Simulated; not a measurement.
The numbers come from plane-wave PAW DFT: r2SCAN, no spin polarisation, 500 eV, 7×7×7 Γ-centred k points, fermi-dirac occupations (width 0.1 eV). Nothing was relaxed.

Computed maps in the lattice plane spanned by b (left to right, 5.89 Å, 18 points from zero) and c (bottom to top, 5.89 Å, 18 points from zero), 60° apart, at height 0.261 along a. The fields are smooth PAW ones with compensation charges, not the true ones near nuclei.

Valence density. Digits on a logarithmic scale: 0 up to 0.03 e/Å³, each further digit a factor of 1.6, 9 from 1.3 e/Å³ up:
```
234432112356654211
246765322357886421
357998632368999642
358999963358999964
447999985447999985
446899996445799986
445689996544578876
444567776544445655
345555555555443333
356765544566653222
357998644579986321
258999865579999631
247999985579999852
235899996568999963
223689997556899974
343357876545678764
234234555444445543
223222233344443322
```

ELF. Ten even steps from '0' (0.01) to '9' (0.86):
```
012220000024531000
158986200158997200
169999720169999720
049979961059857971
028953893028965993
003985895103898995
100489996100389984
000136874100025652
001111221111100110
025652000146531000
158998400279996200
069978840289889720
049953882169539960
007995795138857982
000899996114999992
000079985100389982
000004652000024651
000000010001000110
```

Q: The cell is LiV₂O₄. Which atoms lie within 0.2 Å of this plane, and where (fractions of b and c)?

A: O at (0.26, 0.26), O at (0.74, 0.74), O at (0.26, 0.72), O at (0.72, 0.26). The whole cell:
```
Li V O
1.0
     0.00000    4.16233    4.16233
     4.16233    0.00000    4.16233
     4.16233    4.16233    0.00000
Li V O
2 4 8
Direct
  0.12500 0.12500 0.12500
  0.87500 0.87500 0.87500
  0.50000 0.50000 0.50000
  0.00000 0.50000 0.50000
  0.50000 0.50000 0.00000
  0.50000 0.00000 0.50000
  0.26100 0.26100 0.26100
  0.28300 0.73900 0.73900
  0.26100 0.26100 0.71700
  0.73900 0.28300 0.73900
  0.71700 0.26100 0.26100
  0.73900 0.73900 0.73900
  0.26100 0.71700 0.26100
  0.73900 0.73900 0.28300
```

Origin: a known structure type with other elements, at an estimated volume, so it need not be a known compound. Caveats: no spin polarisation, so a magnetic state may lie lower.

Time and hardware: the run behind this (14 atoms in its input) took 2.4 min on one thread (processor not recorded). The program was a development build.
